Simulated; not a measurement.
MoSe2

```yaml
crystal:
  lattice:
    - [0.00000, 3.09893, 3.09893]
    - [3.09893, 0.00000, 3.09893]
    - [3.09893, 3.09893, 0.00000]
  atoms:
    - { symbol: Mo, position: [0.00000, 0.00000, 0.00000] }
    - { symbol: Se, position: [0.25000, 0.25000, 0.25000] }
    - { symbol: Se, position: [0.75000, 0.75000, 0.75000] }
```

Atoms are numbered in the order listed.

The structure comes from a relaxation in the same program, started in the fluorite type, and has space group Fm-3m. Whether it is a known phase or the ground state wasn't checked.

Levels of theory: DFT, PBE, all-electron LAPW, scalar-relativistic; DFT, PBE, PAW with the program's default frozen-core files, scalar-relativistic.

For LAPW: a Γ-centred 10×10×10 k mesh, Fermi–Dirac smearing of 0.05 eV, basis error target 1 meV/atom, no spin polarisation. PAW takes a cutoff of 420 eV at this cell. The runs share mesh, smearing and spin set-up. Values come from LAPW unless marked.

```yaml
Band_gap: "none: bands cross the Fermi level, a metal"
Density_of_states_at_the_Fermi_level_0.2_eV_bin: 4.02 states/eV per cell
Löwdin_charges_with_0.16_e_of_the_cell_spilling_out_of_the_atomic_basis_so_their_sizes_and_signs_hang_on_that_basis: Mo1 0.19, Se2 -0.01 e
Bader_charges_from_the_PAW_run: Mo1 +0.98, Se2 -0.49 e
Volume_per_atom: 133.9 bohr³
Pressure_at_this_cell: 0.00 GPa
```

Run times: of two timed runs behind this (inputs of 3 atoms), the shorter needed 26 s of wall time and the longer 58 s, on one thread of Arm Neoverse V1. Launch command: `dft run input.yaml --threads 1 --pin off --max-ram 3072MiB --backend cpu --events-out ev --progress --plain --runs-dir out`. The hosts were shared, so the times are rough. The program was a development build.
